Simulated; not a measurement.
(Sn,Pb)Se: orderings on the rocksalt lattice

Small ordered supercells, each relaxed with r2SCAN in a PAW code; x is the share of Pb. They stand for particular orderings, not for the random alloy. The cells were built from prototypes, so some may not be known phases; spin polarisation is off.

- SnPbSe₂ (R-3m, 4 atoms): the symmetry is R-3m (No. 166, trigonal); conventional cell a = 4.313 Å, c = 21.142 Å, 28.38 Å³ an atom. Sn is surrounded by 6 Se at 3.02 Å; Pb is surrounded by 6 Se at 3.08 Å; Se is surrounded by 3 Sn at 3.02 Å and 3 Pb at 3.08 Å.
- SnPbSe₂ (P4/mmm, 4 atoms): it is tetragonal, P4/mmm (No. 123); conventional cell a = 4.308 Å, c = 6.115 Å, 28.37 Å³ an atom. Sn has 6 Se at 3.05–3.06 Å; Se has 4 Pb at 3.05 Å and 2 Sn at 3.06 Å; Pb has 6 Se at 3.05–3.06 Å; Se has 4 Sn at 3.05 Å and 2 Pb at 3.06 Å.

d is direct, i indirect.

| cell | x | volume (Å³/atom) | gap, PBE (eV) | gap, r2SCAN (eV) |
| --- | --- | --- | --- | --- |
| SnSe (rocksalt) | 0 | 27.06 | – | 0.01 d (L–W (0.10)) |
| SnPbSe₂ (R-3m, 4 atoms) | 0.500 | 28.38 | 0.05 d (S₂–F (0.90)) | 0.09 d (F) |
| SnPbSe₂ (P4/mmm, 4 atoms) | 0.500 | 28.37 | none (overlap 0.10) | 0.06 d (R) |
| PbSe (rocksalt) | 1 | 29.47 | 0.37 d (L) | 0.66 d (L) |

Against the straight line between the end members the volume departs by +0.4 % (SnPbSe₂ (R-3m, 4 atoms)), +0.4 % (SnPbSe₂ (P4/mmm, 4 atoms)).

Spin-orbit coupling is left out; in compounds of Pb, Bi, Tl or Hg it can lower a gap by up to about 1 eV, split its edges or invert the bands.

Where an edge lies off the special points, it is a point of the mesh or the k point where a search put PBE's edge or least direct gap, reused for the other functionals, whose own edges may lie a little apart.

Gaps or overlaps of about a tenth of an eV are at the limit of these meshes: between the points read a gap can be smaller or closed.

Run times: 17 timed runs behind this (inputs of 2 to 4 atoms) needed 1.1 s to 2.4 min of wall time each (median 20 s), on 2 to 4 threads of various AMD EPYC and Arm Neoverse processors. For example: PBE band structure (4 runs), 1.1 to 23 s each; r2SCAN single point (4 runs), 1.9 to 45 s each; PBE relaxation (4 runs), 4.5 s to 2.4 min each; r2SCAN relaxation (4 runs), 3.5 to 91 s each. The times give a sense of scale, and aren't a controlled comparison. The hosts were shared, and the program was a development build.
